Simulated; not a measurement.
B₄Sb₃P as one 8-atom ordering (P-4m2) on the zincblende lattice was put through the program (plane waves). Cell and atoms come from a relaxation with r2SCAN.

The cell:
```cif
data_structure
_symmetry_space_group_name_H-M 'P 1'
_symmetry_Int_Tables_number 1
_cell_length_a 3.5826
_cell_length_b 3.5826
_cell_length_c 10.1873
_cell_angle_alpha 90.000
_cell_angle_beta 90.000
_cell_angle_gamma 90.000
_cell_volume 130.75
loop_
_atom_site_label
_atom_site_type_symbol
_atom_site_fract_x
_atom_site_fract_y
_atom_site_fract_z
_atom_site_occupancy
P1 P 0.00000 0.00000 0.00000 1
B1 B 0.00000 0.50000 0.89609 1
Sb1 Sb 0.50000 0.50000 0.76238 1
B2 B 0.50000 0.00000 0.63131 1
Sb2 Sb 0.00000 0.00000 0.50000 1
B3 B 0.00000 0.50000 0.36869 1
Sb3 Sb 0.50000 0.50000 0.23762 1
B4 B 0.50000 0.00000 0.10391 1
```

The log, with set-up remarks and timings taken out:
```
scf.n_extra_bands = 6 over 31 filled bands (N_el = 62.0): the run solves 37 bands
Crystal: 8 atoms, lattice volume = 130.751 Å³
Basis set: ecut = 420 eV, 2535 PW (Γ)
Symmetry: 8 space group operations
Space group: P-4m2 (ITA 115)
k-points: 45 of 256 (time reversal used)
preconditioner: auto → Resta (q_TF=auto, 2.409 Å⁻¹)  ε∞=5.2  [insulator: Δε(μ)=0.251 eV  σ=0.020 eV  ℏωp=18.4 eV]
Free energy (F): -20830.630111 eV
Internal energy: -20830.630088 eV  (E = F + TS)
E sigma→0 (E₀):  -20830.630100 eV
Entropy (-TS):   -0.000023 eV (-0.003 meV/atom)
Fermi energy:    10.657524 eV
--- Per-component energies (eV) ---
  E_band       = -418.265097
  E_kinetic    = 884.077250
  E_local      = -5230.860499
  E_nonlocal   = 1174.506848
  E_hartree    = 2386.712510
  E_xc         = -604.008723
  E_vxc        = -500.955485
  E_paw        = -14619.349005
  E_vpaw       = -1518.459387
  E_ewald      = -4821.708455
  E_smearing   = -0.000023
--- Forces (eV/Å), atoms counted from 1 ---
  atom   1  P       0.00000      0.00000      0.00000
  atom   2  B       0.00000      0.00000      0.09909
  atom   3  Sb      0.00000      0.00000      0.01903
  atom   4  B       0.00000      0.00000      0.00176
  atom   5  Sb      0.00000      0.00000      0.00000
  atom   6  B       0.00000      0.00000    -0.00176
  atom   7  Sb      0.00000      0.00000    -0.01903
  atom   8  B       0.00000      0.00000    -0.09909
--- Stress (GPa, compression-positive) ---
        1.274756       0.000000       0.000000
        0.000000       1.274756       0.000000
        0.000000       0.000000       1.465219
  P = ⅓ Tr σ = 1.3382 GPa (13.382 kbar)
--- Band table (eV; the first three rows and the last of 45) ---
  k-point 0: bands = […, 7.8123, 8.3853, 8.3853, 10.2788, 10.5538, 10.5538, 10.8139, 11.2825, 11.9709, 12.4089, …]
  k-point 1: bands = […, 7.8050, 8.7722, 8.7722, 9.8917, 10.2334, 10.2334, 10.7777, 11.2582, 12.0954, 12.5363, …]
  k-point 2: bands = […, 8.9140, 9.0105, 9.2505, 9.2505, 9.7603, 9.7603, 10.7596, 11.2280, 12.2692, 12.7194, …]
  k-point 44: bands = […, 5.9091, 6.0385, 6.0385, 6.0825, 6.2794, 6.4989, 12.4377, 12.4377, 12.8153, 12.8153, …]
```

Q: Reconstruct the input, leaving the band path aside.

A:
```yaml
crystal:
  # lattice and atoms as above
kpoints:
  mp_grid: { grid: [8, 8, 4] }
hamiltonian:
  xc: pbe
scf:
  occupations: { method: fermi_dirac, width: 0.02 }
  n_extra_bands: 6
output:
  forces: true
  stress: true
  eigenvalues: true
```
The compression on the r2SCAN cell fits PBE, which tends to larger cells. A single point prints forces and stress when the output block asks for them. The lines shown narrow the functional down without fixing it; this is the one that was run. Keys that only write grids to files are left aside. This is the file that was run, less any keys that only write grids; thresholds and some counts can't be read off the log exactly.

Command: `dft run input.yaml --threads 4 --pin off --max-ram 6451MiB --backend cpu --events-out ev --progress --plain --runs-dir out`.

Q: It took 19 s on 4 threads of Intel(R) Xeon(R) Processor @ 2.50GHz (Skylake/Cascade Lake) (shared host), load about 0.9 per core. What peak of host memory did it reach?

A: About 0.65 GiB.

No spin polarisation and no zero-point or thermal motion; the cell was built from a prototype and may be hypothetical.

Spin-orbit coupling is left out, which matters wherever the heavy atoms make up the band edges.
